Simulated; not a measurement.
# ZrF3: from a guess to a relaxed structure, part 2 of 2

Aim: relax a trial structure of ZrF3 and see where it ends.

DFT PBE, scalar-relativistic, plane waves, PAW. The steps go on from the part before.

### 4 Spin check on a coarse mesh

File input.yaml:

```yaml
crystal:
  lattice:
    - [4.4201371448, 2.551e-07, 0.0]
    - [-2.2100687934, 3.8279509281, 0.0]
    - [0.0, 0.0, 23.8]
  atoms:
    - { symbol: Zr, position: [0.0, 0.0, 0.2941176471], spin: 1.0 }
    - { symbol: F, position: [0.0, 0.5, 0.2941176471] }
    - { symbol: F, position: [0.5, 0.0, 0.2941176471] }
    - { symbol: F, position: [0.5, 0.5, 0.2941176471] }
  periodic: [true, true, false]
basis:
  ecutwfc: 420
kpoints:
  mp_grid: { grid: [6, 6, 1] }
hamiltonian:
  xc: pbe
scf:
  occupations: { method: gaussian, width: 0.1 }
  lower_state_search: "off"
output:
  forces: true
  stress: true
  eigenvalues: true
  populations: true
magnetization:
  spin_polarized: true
```

Command:

```console
$ dft run input.yaml --threads 1 --pin off --max-ram 2048MiB --backend cpu --events-out ev --progress --plain --runs-dir out
```

The log of the run, shortened:

```text
[...]
SCF converged after 12 iterations
Magnetization: 1.0000 μB (17.0000 up, 16.0000 down)
Absolute magnetization: 1.0670 μB (∫|ρ↑−ρ↓|, with the PAW one-centre terms)
Spin contamination: 0.0014 ħ² per cell (⟨S²⟩ above its minimum at these occupations)
Per-site moments (μB) at R_I (Å): [(0.3358109090373123, 0.911653286120001), (-0.009291380215188166, 0.911653286120001), (-0.009291380215188084, 0.911653286120001), (-0.00929138021518833, 0.911653286120001)]
Free energy (F): -6610.530703 eV
[...]
E sigma→0 (E₀):  -6610.530703 eV
Fermi energy:    -3.724558 eV
[...]
--- Forces (eV/Å), atoms counted from 1 ---
  atom   1  Zr    -0.00000000     0.00000000     0.00000000
  atom   2  F      0.00000000    -0.00000000     0.00000000
  atom   3  F      0.00000000    -0.00000000     0.00000000
  atom   4  F      0.00000000     0.00000000     0.00000000
[...]
--- 2D stress c σ (N/m, compression-positive) ---
        0.650626      -0.000000       0.000000
        0.000000       0.650626       0.000000
        0.000000       0.000000       0.000000
  P = ½ c Tr σ = 0.6506 N/m
--- Band table (eV; the first three rows and the last of 14) ---
  k-point 0 ↑: bands = ["-54.8802", "-32.9223", "-32.8000", "-32.8000", "-28.3392", "-26.7083", "-26.7083", "-10.9713", "-10.0456", "-10.0456", "-9.6567", "-7.9233", "-7.9233", "-7.7587", "-5.5529", "-5.5529", "-4.6544", "-3.2692", "-3.2692", "-1.7224", "-1.7224"]
[...]
--- Löwdin populations: 4 sites ---
  site symbol       q [e]    m [muB]
     0     Zr     10.5198     1.0261
     1      F      7.4580    -0.0102
     2      F      7.4580    -0.0102
     3      F      7.4580    -0.0102
  spilling = 0.003221 (of n_electrons = 33.000000)
```

Run time: 12 s. Hardware: 1 thread of Arm Neoverse V2, shared host; peak memory 0.59 GiB.

Per atom:

```tsv
atom	moment in the atom's sphere (μB)	Löwdin electrons
Zr1	0.34	10.52
F2	-0.01	7.46
F3	-0.01	7.46
F4	-0.01	7.46
```

The same cell is solved with trial moments on Zr. The largest site moment that stays is 0.34 μB and the cell's total 1.00 μB. The workflow keeps spin only above 0.25 μB on a site, so spin is kept from here on.

### 5 Full relaxation

The end of the coarse run is the new start.

File input.yaml:

```yaml
crystal:
  lattice:
    - [4.4201371448, 2.551e-07, 0.0]
    - [-2.2100687934, 3.8279509281, 0.0]
    - [0.0, 0.0, 23.8]
  atoms:
    - { symbol: Zr, position: [0.0, 0.0, 0.2941176471], spin: 0.37 }
    - { symbol: F, position: [0.0, 0.5, 0.2941176471] }
    - { symbol: F, position: [0.5, 0.0, 0.2941176471] }
    - { symbol: F, position: [0.5, 0.5, 0.2941176471] }
  periodic: [true, true, false]
basis:
  ecutwfc: 420
kpoints:
  mp_grid: { grid: [12, 12, 1] }
hamiltonian:
  xc: pbe
scf:
  occupations: { method: gaussian, width: 0.1 }
output:
  forces: true
  stress: true
  eigenvalues: true
  populations: true
  write_density: true
  write_potential: true
  elf: true
  volumetric_format: npy
magnetization:
  spin_polarized: true
relax:
  adjacent_minimum: "off"
  f_tol: 0.01
  max_steps: 80
  cell: { stress_2d_tol: 0.02 }
```

Command:

```console
$ dft run input.yaml --threads 1 --pin off --max-ram 2048MiB --backend cpu --events-out ev --progress --plain --runs-dir out
```

The log of the run:

```text
Warning: RAYON_NUM_THREADS=1 ignored (pool sized by the plan → 1); use --threads N
[... 9 set-up lines as earlier in the session ...]
Crystal: 4 atoms, lattice volume = 402.698 Å³
Basis set: ecut = 420 eV, 7945 PW (Γ), exchange–correlation on 60×60×320 points (8 copies of the dense FFT grid, shifted against one another)
Bands: 21, of which v1, the nominal top of the filled ones, is band 17 counted from 1 (16 counted from 0)
[... 1 set-up line as earlier in the session ...]
Space group: P6/mmm (ITA 191), of the structure as read, at distance tolerance 7.4e-5 Å
Magnetic group: BNS 191.233 (UNI 1463), of the structure as read, at distance tolerance 7.4e-5 Å
k-points: 19 of 144
[... 5 set-up lines as earlier in the session ...]
Initial density: superposition of atomic densities (neutral atoms: chi_scale 0, normalization atom)
Starting moments: Σ|m| = 0.37 μB on 1 of 4 sites
[... 2 set-up lines as earlier in the session ...]
SCF iter   1: F=—  HF=-6613.722920 eV  |F-HF|=—  |Δ(HF+E_count)|=         —  Δρ=2.60e-2 (↑2.54e-2 ↓2.60e-2)  dr2=1.15e1  dr2_m=8.45e-3  M=0.487 μB ∫|m|=0.509 μB  β_m=0.30  ethr=3.10e-3  ⟨swp⟩=7.6  Hψ=4624  notcnv=0
Mixer restart at iter 1: flushing history
preconditioner: auto → LDOS  [metal: Δε(μ)=0.021 eV  Ē_g=9.968 eV  σ=0.100 eV  W_gap=0.12  n_scr=42 (ndim 8)  ℏωp=8.1 eV  f_vac=0.786  D(μ)=5.09/eV (n_scr^D=10)]
spin=Collinear: LDOS preconditioning applied to the charge; magnetization (m = ρ↑ − ρ↓) channel mixes plain (no charge-response kernel on spin).
SCF iter   2: F=—  HF=-6610.745696 eV  |F-HF|=—  |Δ(HF+E_count)|=    2.98e0  Δρ=9.30e-3 (↑9.30e-3 ↓9.14e-3)  dr2=1.92e0  dr2_m=2.88e-2  M=0.608 μB ∫|m|=0.638 μB  β_m=0.37  ethr=3.10e-3  ⟨swp⟩=3.1  Hψ=1893  notcnv=0
SCF iter   3: F=—  HF=-6610.369984 eV  |F-HF|=—  |Δ(HF+E_count)|=   3.76e-1  Δρ=6.57e-3 (↑6.57e-3 ↓6.47e-3)  dr2=2.74e-1  dr2_m=5.12e-2  M=0.915 μB ∫|m|=0.933 μB  β_m=0.60  ethr=3.10e-3  ⟨swp⟩=3.8  Hψ=2066  notcnv=0
SCF iter   4: F=—  HF=-6610.513750 eV  |F-HF|=—  |Δ(HF+E_count)|=         —  Δρ=1.51e-3 (↑1.51e-3 ↓1.16e-3)  dr2=1.83e-2  dr2_m=3.32e-3  M=1.000 μB ∫|m|=1.053 μB  β_m=0.60  ethr=8.31e-4  ⟨swp⟩=3.4  Hψ=1959  notcnv=0  defer=7
SCF iter   5: F=—  HF=-6610.528037 eV  |F-HF|=—  |Δ(HF+E_count)|=   1.43e-2  Δρ=5.31e-4 (↑5.31e-4 ↓3.26e-4)  dr2=1.94e-3  dr2_m=2.76e-4  M=1.000 μB ∫|m|=1.058 μB  β_m=0.74  ethr=5.55e-5  ⟨swp⟩=2.6  Hψ=1689  notcnv=0  defer=7
SCF iter   6: F=—  HF=-6610.530614 eV  |F-HF|=—  |Δ(HF+E_count)|=   2.58e-3  Δρ=1.03e-4 (↑1.03e-4 ↓8.45e-5)  dr2=6.45e-5  dr2_m=1.71e-5  M=1.000 μB ∫|m|=1.063 μB  β_m=0.77  ethr=5.88e-6  ⟨swp⟩=2.4  Hψ=1552  notcnv=0  defer=7
SCF iter   7: F=—  HF=-6610.530740 eV  |F-HF|=—  |Δ(HF+E_count)|=   1.26e-4  Δρ=2.33e-5 (↑2.33e-5 ↓1.78e-5)  dr2=1.82e-6  dr2_m=1.23e-6  M=1.000 μB ∫|m|=1.064 μB  β_m=0.87  ethr=1.96e-7  ⟨swp⟩=2.7  Hψ=1566  notcnv=0  defer=7
SCF iter   8: F=—  HF=-6610.530746 eV  |F-HF|=—  |Δ(HF+E_count)|=   6.15e-6  Δρ=6.65e-6 (↑4.44e-6 ↓6.65e-6)  dr2=8.16e-8  dr2_m=8.93e-8  M=1.000 μB ∫|m|=1.064 μB  β_m=0.93  ethr=5.51e-9  ⟨swp⟩=3.0  Hψ=1593  notcnv=0  defer=7
SCF iter   9: F=—  HF=-6610.530746 eV  |F-HF|=—  |Δ(HF+E_count)|=   2.72e-7  Δρ=1.06e-6 (↑1.06e-6 ↓6.70e-7)  dr2=3.61e-9  dr2_m=2.16e-9  M=1.000 μB ∫|m|=1.064 μB  β_m=0.97  ethr=2.47e-10  ⟨swp⟩=2.8  Hψ=1599  notcnv=0  defer=7
iter 10 did not close the SCF: its close was put off until two iterations running show no level that it waits for move by more than its bar (scf_convergence_deferred on its scf_iter line)
SCF iter  10: F=-6610.530746 eV  HF=-6610.530746 eV  |F-HF|=3.53e-10  |Δ(HF+E_count)|=   1.74e-8  Δρ=2.33e-7 (↑1.59e-7 ↓2.33e-7)  dr2=6.51e-10  dr2_m=4.37e-11  M=1.000 μB ∫|m|=1.064 μB  β_m=0.93  ethr=1.09e-11  ⟨swp⟩=13.7  Hψ=7808  notcnv=0
iter 11 did not close the SCF: its close was put off until two iterations running show no level that it waits for move by more than its bar (scf_convergence_deferred on its scf_iter line)
SCF iter  11: F=-6610.530746 eV  HF=-6610.530746 eV  |F-HF|=4.55e-12  |Δ(HF+E_count)|=  2.82e-11  Δρ=4.19e-8 (↑3.10e-8 ↓4.19e-8)  dr2=1.66e-11  dr2_m=1.15e-12  M=1.000 μB ∫|m|=1.064 μB  β_m=0.94  ethr=1.97e-12  ⟨swp⟩=6.2  Hψ=4808  notcnv=0
SCF iter  12: F=-6610.530746 eV  HF=-6610.530746 eV  |F-HF|=9.28e-11  |Δ(HF+E_count)|=  1.00e-11  Δρ=1.81e-8 (↑1.81e-8 ↓1.22e-8)  dr2=3.05e-12  dr2_m=4.82e-14  M=1.000 μB ∫|m|=1.064 μB  ethr=1.00e-12  ⟨swp⟩=6.1  Hψ=4227  notcnv=0
SCF 1 converged in 12 iterations: F = -6610.530746 eV  dr2 = 3.05e-12
relax step   1: F+E_penalty+E_count = -6610.53074607 eV  Δ(F+E_penalty+E_count) = +0.000e0 eV  max|allowed force component| = 3.813e-30 eV/Å  Δτ_max = 0.0000 Å  P = +0.651 N/m  Ω = 402.698 Å³  fix = [c, alpha, beta]  reactions: c +0.000 N/m  (12 SCF iters, accepted)
[... 15 lines left out ...]
relax step   2: F+E_penalty+E_count = -6610.53202673 eV  Δ(F+E_penalty+E_count) = -1.281e-3 eV  max|allowed force component| = 8.677e-30 eV/Å  Δτ_max = 0.0000 Å  P = +0.141 N/m  Ω = 405.146 Å³  energy of the carried Pulay correction = -1.251e-3 eV  fix = [c, alpha, beta]  reactions: c +0.000 N/m  (5 SCF iters, dr2 threshold 4.00e-7 eV, accepted)
[... 10 lines left out ...]
relax step   3: F+E_penalty+E_count = -6610.53180840 eV  Δ(F+E_penalty+E_count) = +2.183e-4 eV  max|allowed force component| = 2.630e-30 eV/Å  Δτ_max = 0.0000 Å  P = +0.003 N/m  Ω = 405.827 Å³  energy of the carried Pulay correction = -1.598e-3 eV  fix = [c, alpha, beta]  reactions: c +0.000 N/m  (5 SCF iters, dr2 threshold 4.97e-8 eV, accepted)
[... 14 lines left out ...]
relax step   4: F+E_penalty+E_count = -6610.53354862 eV  Δ(F+E_penalty+E_count) = -1.740e-3 eV  max|allowed force component| = 5.785e-30 eV/Å  Δτ_max = 0.0000 Å  P = +0.029 N/m  Ω = 405.827 Å³  fix = [c, alpha, beta]  reactions: c +0.000 N/m  stress off target by 2.86e-2 N/m on what of the cell is left free  SCF on the basis re-selected at this cell (its energy is not comparable with the rows above)  (9 SCF iters)
[... 10 lines left out ...]
relax step   5: F+E_penalty+E_count = -6610.53348206 eV  Δ(F+E_penalty+E_count) = +6.655e-5 eV  max|allowed force component| = 2.892e-30 eV/Å  Δτ_max = 0.0000 Å  P = +0.001 N/m  Ω = 405.968 Å³  energy of the carried Pulay correction = -7.199e-5 eV  fix = [c, alpha, beta]  reactions: c +0.000 N/m  (5 SCF iters, dr2 threshold 2.05e-9 eV, accepted)
[... 10 lines left out ...]
relax step   6: F+E_penalty+E_count = -6610.53353820 eV  Δ(F+E_penalty+E_count) = -5.614e-5 eV  max|allowed force component| = 4.207e-30 eV/Å  Δτ_max = 0.0000 Å  P = +0.001 N/m  Ω = 405.968 Å³  fix = [c, alpha, beta]  reactions: c +0.000 N/m  stress off target by 1.27e-3 N/m on what of the cell is left free  SCF on the basis re-selected at this cell (its energy is not comparable with the rows above)  (5 SCF iters)
basis re-selected at this cell: Δ(F+E_penalty+E_count) = -5.614e-5 eV, ΔP = +0.001 N/m vs the last step (what re-selecting the basis moved, of the pressure what is left beyond the Pulay correction that the steps carried, after the strain that the cell walked since its last selection, with what the two solves' SCF thresholds leave and, on support functions, any second-order correction that the steps lacked; it is no measure of the basis error at this ecutwfc). This SCF's stress stands 1.27e-3 N/m from its target on what of the cell is left free (relax.cell.stress_2d_tol is 2.00e-2 N/m) and its largest allowed force component is 4.21e-30 eV/Å (relax.f_tol is 1.00e-2 eV/Å): within both
WARN: The output density's exchange-correlation potential varies sharply where the density is thin. Do not read a vacuum level from v_tot or v_xc, or from such a field of the output density. On a cell that repeats whose density bears no net charge and no dipole along the vacuum's axis use v_es (v_loc + v_h of the components); under efield.dipole_correction with no amplitude use v_es + v_field, which holds any external_charges[].barrier, or the levels of the report's work_function block, which leave it out; under a non-zero efield.amplitude the vacuum is tilted and has no level; on a cell that repeats and bears such a dipole with no correction it is tilted too, and efield.dipole_correction with no amplitude gives each side of its ramp a level where efield: is served; in a cell that repeats whose density bears a net charge (total_charge, or a fill off its count) it is curved and has none; of a slab under crystal.periodic whose density bears no net charge use v_es, which has a level on each side, short of where the two are joined; of another it falls or rises all the way out and has none; of a slab beside external_charges read slab_vacuum_level instead, which it has where they leave it neutral. The grid or the basis barely resolves most such structure, and the values can differ between equally converged runs; as a rule a tighter scf.convergence.dr2_threshold does not remove it. Where the density itself ripples (under the LDA too) a higher basis.ecutwfc lessens it. The files hold the spikes' plane waves up to the density's cutoff. Files: v_tot_of_output_density and the like, and their columns of v_z.tsv (output.write_potential); v_xc_of_output_density and the like, and their columns of v_comp_z.tsv (output.write_potential_components). Measured: with its Gaussian average of σ = 0.25 Å subtracted twice, the exchange-correlation potential is over 0.1 eV at 713 of the grid points where the equally averaged density (valence and model cores) is under 1e-3 e/Å³, and 0.300 eV at the most among them, at an averaged density of 9.1e-4 e/Å³. The input density's (outcome.potential() and, of a run that writes arrays, v_tot and v_xc) is over 0.1 eV, so measured, at 765 points of its own thin density, 0.299 eV at the most. See output.write_potential in the manual, Limitations
SCF converged after 5 iterations
Magnetization: 1.0000 μB (17.0000 up, 16.0000 down)
Absolute magnetization: 1.0677 μB (∫|ρ↑−ρ↓|, with the PAW one-centre terms)
Spin contamination: 0.0014 ħ² per cell (⟨S²⟩ above its minimum at these occupations)
Per-site moments (μB) at R_I (Å): [(0.3412101865531202, 0.9153481470594947), (-0.009414267078839252, 0.9153481470594947), (-0.009414267078839328, 0.9153481470594947), (-0.009414267078839184, 0.9153481470594947)]
Free energy (F): -6610.533538 eV
Harris-Foulkes:  -6610.533538 eV  (|F-HF|=3.00e-11)
Internal energy: -6610.533538 eV  (E = F + TS)
E sigma→0 (E₀):  -6610.533538 eV
Fermi energy:    -3.749474 eV
--- Per-component energies (eV) ---
  E_band       = -630.141446
  E_kinetic    = 948.131077
  E_local      = -33456.271128  (includes V_loc(G=0)·N_el)
  E_nonlocal   = 298.648691
  E_hartree    = 16175.872938
  E_xc         = -399.271465
  E_vxc        = -495.266127  (∫ρ·V_xc dr)
  E_paw        = -3554.601188  (= ΣΔE_a)
  E_vpaw       = -277.135972  (= ΣTr[D̂ρ^β])
  E_aug_tail   = 0.006173  (compensation charges beyond the density's cutoff)
  E_ewald      = 13376.951364
  E_smearing   = -0.000000  (= −TS)
  E_closure    = -0.000000  (closes the sum)
  Σ components = -6610.533538   (vs F -6610.533538, Δ=0.00e0)
--- Forces (eV/Å), atoms counted from 1 ---
  atom   1  Zr    -0.00000000     0.00000000     0.00000000
  atom   2  F      0.00000000    -0.00000000     0.00000000
  atom   3  F     -0.00000000    -0.00000000     0.00000000
  atom   4  F     -0.00000000     0.00000000     0.00000000
  max |Σ_I F_I| component: 8.41e-30 eV/Å
--- 2D stress c σ (N/m, compression-positive) ---
        0.001273      -0.000000       0.000000
        0.000000       0.001273       0.000000
        0.000000       0.000000       0.000000
  P = ½ c Tr σ = 0.0013 N/m
--- Band table (eV; the first three rows and the last of 38) ---
  k-point 0 ↑: bands = ["-54.9268", "-32.9655", "-32.8369", "-32.8369", "-28.2753", "-26.6802", "-26.6802", "-10.8935", "-10.0196", "-10.0196", "-9.6046", "-7.8988", "-7.8988", "-7.7455", "-5.5667", "-5.5667", "-4.6671", "-3.2985", "-3.2985", "-1.7911", "-1.7911"]
  k-point 1 ↑: bands = ["-54.9266", "-32.9653", "-32.8605", "-32.8433", "-28.2229", "-26.6934", "-26.6609", "-10.8318", "-10.1273", "-10.0238", "-9.6003", "-7.9438", "-7.9157", "-7.8825", "-5.6804", "-5.5861", "-4.6416", "-3.2638", "-3.2198", "-1.7121", "-1.5750"]
  k-point 2 ↑: bands = ["-54.9261", "-32.9646", "-32.9229", "-32.8606", "-28.0776", "-26.7329", "-26.6079", "-10.7192", "-10.3368", "-10.0421", "-9.5872", "-8.2127", "-8.0632", "-7.9606", "-5.9984", "-5.6361", "-4.5716", "-3.1697", "-3.0065", "-1.5204", "-1.1455"]
  k-point 18 ↓: bands = ["-54.5645", "-32.8046", "-32.8046", "-32.2588", "-27.0174", "-27.0174", "-26.6478", "-10.9377", "-10.4630", "-10.4630", "-9.1411", "-9.1411", "-8.0732", "-8.0732", "-7.9414", "-6.2022", "-2.4411", "-1.9525", "-1.9525", "0.6504", "0.6504"]
--- Relaxed structure (4 steps of the walk, 4 accepted, 2 SCFs on fresh bases) ---
  F+E_penalty+E_count = -6610.53353820 eV   max|allowed force component| = 4.207e-30 eV/Å   (the final SCF, on the basis selected at the relaxed cell)
  cell:  # Å, volume = 405.9685 Å³
    - [4.4380516221066335, 2.56178490236658e-7, 0.0]
    - [-2.219026032910398, 3.8434653199618354, 0.0]
    - [0.0, 0.0, 23.8]
  atoms:
    - { symbol: Zr, position: [5.018293290758548e-37, -1.310216337217026e-37, 0.29411764710000005] }
    - { symbol: F, position: [0.0, 0.5, 0.29411764710000005] }
    - { symbol: F, position: [0.5, 0.0, 0.29411764710000005] }
    - { symbol: F, position: [0.5, 0.5, 0.29411764710000005] }
--- Löwdin populations: 4 sites ---
  site symbol       q [e]    m [muB]
     0     Zr     10.5114     1.0264
     1      F      7.4607    -0.0103
     2      F      7.4607    -0.0103
     3      F      7.4607    -0.0103
  spilling = 0.003229 (of n_electrons = 33.000000)
```

It took 2.3 min on 1 thread of Arm Neoverse V2, shared host; peak memory 0.74 GiB.

Relaxation path:

```tsv
step	energy from step 1 (eV/cell)	largest force component (eV/Å)	area (Å²)
1	0.0000	0.0000	16.920
2	-0.0013	0.0000	17.023
3	-0.0011	0.0000	17.052
4	-0.0028	0.0000	17.052
5	-0.0027	0.0000	17.057
6	-0.0028	0.0000	17.057
```

Step 1 is the start. The plane-wave basis is chosen anew at steps 4, 6, where the geometry repeats and the energy can jump.

```tsv
	before	after
a (Å)	4.420	4.438
b (Å)	4.420	4.438
γ (°)	120.0	120.0
area (Å²/atom)	4.23	4.26
thickness between outermost nuclei (Å)	0.00	0.00
shortest distance (Å)	2.210	2.219
layer group	p6/mmm (No. 80)	p6/mmm (No. 80)
```

Site by site:

```tsv
atom	moment in the atom's sphere (μB)	Löwdin electrons
Zr1	0.34	10.51
F2	-0.01	7.46
F3	-0.01	7.46
F4	-0.01	7.46
```

Density in a lattice plane of the grid's cell (edges 4.44 and 4.44 Å, at 0.294 of the third edge), which holds Zr and F.

Values in e/Å³, 12 rows by 12 columns:
```
 4.13  2.73  0.68  0.42  1.79  6.78  6.84  1.88  0.43  0.68  2.72  4.19
 1.96  0.68  0.25  0.34  0.95  1.66  1.05  0.37  0.25  0.64  1.91  2.72
 0.49  0.42  0.34  0.25  0.29  0.30  0.27  0.35  0.41  0.45  0.64  0.68
 1.15  1.79  0.95  0.29  0.14  0.32  1.06  1.73  1.07  0.41  0.25  0.43
 6.72  6.78  1.66  0.30  0.32  2.00  6.90  6.24  1.73  0.35  0.37  1.88
13.28  6.84  1.05  0.27  1.06  6.90 12.96  6.90  1.06  0.27  1.05  6.84
 6.72  1.88  0.37  0.35  1.73  6.24  6.90  2.00  0.32  0.30  1.66  6.78
 1.15  0.43  0.25  0.41  1.07  1.73  1.06  0.32  0.14  0.29  0.95  1.79
 0.49  0.68  0.64  0.45  0.41  0.35  0.27  0.30  0.29  0.25  0.34  0.42
 1.96  2.72  1.91  0.64  0.25  0.37  1.05  1.66  0.95  0.34  0.25  0.68
 4.13  4.19  2.72  0.68  0.43  1.88  6.84  6.78  1.79  0.42  0.68  2.73
 2.64  4.13  1.96  0.49  1.15  6.72 13.28  6.72  1.15  0.49  1.96  4.13
```
Columns run along the first of these edges and rows up along the second, over one cell in 12 and 12 even steps from the bottom left corner. Atoms in the plane (fractional): Zr at (0.00, 1.00), F at (0.00, 0.50), F at (0.50, 1.00), F at (0.50, 0.50).

ELF in the same plane.

Ten even steps from ' ' (0.00) to '@' (0.84):
```
--**@@@@**::::**%%@@%%####%%@@%%++::--##@@@@**::
%%@@@@**::..--##@@@@@@@@@@@@%%++::..==%%@@@@%%##
@@%%++::....::**%%@@@@@@%%**==::  ..==##@@@@@@@@
**--....    ..--++####**==::........::++##%%%%##
::::----::..  ..::::::......::--::::..::--====::
++**####**--..        ..==**####**==::........::
@@@@@@@@%%**::    ..--##@@@@@@@@%%**--..  ..==##
@@%%@@@@@@**::  ..++%%@@@@%%%%@@@@##--....++%%@@
**##%%@@@@++....==%%@@%%####%%@@%%++....==%%@@%%
++**%%@@##--..--##@@%%**++**%%@@##--..--##@@%%**
**%%@@%%==....++%%@@%%####%%@@%%==....++@@@@%%##
@@@@%%++....--##@@@@%%%%@@@@%%++..  ::**@@@@@@%%
@@##==..  ..--**%%@@@@@@@@##--..    ::**%%@@@@@@
++::........::==**####**==..        ..--**####**
::::====--::..::::--::......::::::..  ..::----::
**##%%%%##++::........::==**####++--..    ....--
@@@@@@@@@@##==..  ::==**%%@@@@@@%%**::....::++%%
%%##%%@@@@%%==..::++%%@@@@@@@@@@@@##--..::**@@@@
--::**@@@@##--::++%%@@%%####%%@@%%**::::**@@@@**
  ::##@@@@++::==##@@%%**++**%%@@##==::++@@@@##::
```
Columns run along the first of these edges and rows up along the second, over one cell in 24 and 20 even steps from the bottom left corner. Atoms in the plane (fractional): Zr at (0.00, 1.00), F at (0.00, 0.50), F at (0.50, 1.00), F at (0.50, 0.50).

Both are smooth fields of the valence electrons: close to the nuclei they are not physical.

Spin density (up less down) in a lattice plane of the grid's cell (edges 4.44 and 4.44 Å, at 0.294 of the third edge), which holds Zr and F.

Ten even steps from '0' (-0.03 e/Å³) to '9' (0.16 e/Å³):
```
899853211100001112358998
997532111111111112368999
864321111111111112357999
532111111111111112346666
221111111111111112233333
111111111111111111122221
111111111111111111111111
001111111111110111111111
001111111111000111111110
001111111110001111111110
001111111100011111111110
011111111101111111111110
111111111111111111111111
112222111111111111111111
233333221111111111111112
566664321111111111111123
899975321111111111112346
999986321111111111123579
889985321110000111235899
889974211100000111247998
```
Columns run along the first of these edges and rows up along the second, over one cell in 24 and 20 even steps from the bottom left corner. Atoms in the plane (fractional): Zr at (0.00, 1.00), F at (0.00, 0.50), F at (0.50, 1.00), F at (0.50, 0.50).

Outside the cores ELF peaks at 0.96 outside the outer layer, 1.8 Å from Zr; 0.84 in the shell around F, 0.5 Å from F.

### 6 What came out

What follows sums up all 2 parts. Changes of volume or cell count from the first structure of part 1.

| quantity | value |
| --- | --- |
| symmetry at the end (tolerance 0.02 Å) | layer group p6/mmm (No. 80) |
| relaxed cell | a = 4.438 Å, b = 4.438 Å, γ = 120.0° |
| area | 4.26 Å²/atom |
| thickness between outermost nuclei | 0.00 Å |
| energy over the elements (uncorrected; H, N, O, F and Cl as molecules) | -2.48 eV/atom |
| gap on the mesh | 0.91 eV |
| total moment | 1.00 μB/cell |

The layer group p6/mmm (No. 80) is kept, and the area per atom shrinks by 21.3 % from the first guess. A negative formation energy is needed for stability but isn't enough; other structures and compounds were not set against it here. No finished test with a distortion of lower symmetry is shown, so the end may be a saddle point. Other magnetic orders were not searched.
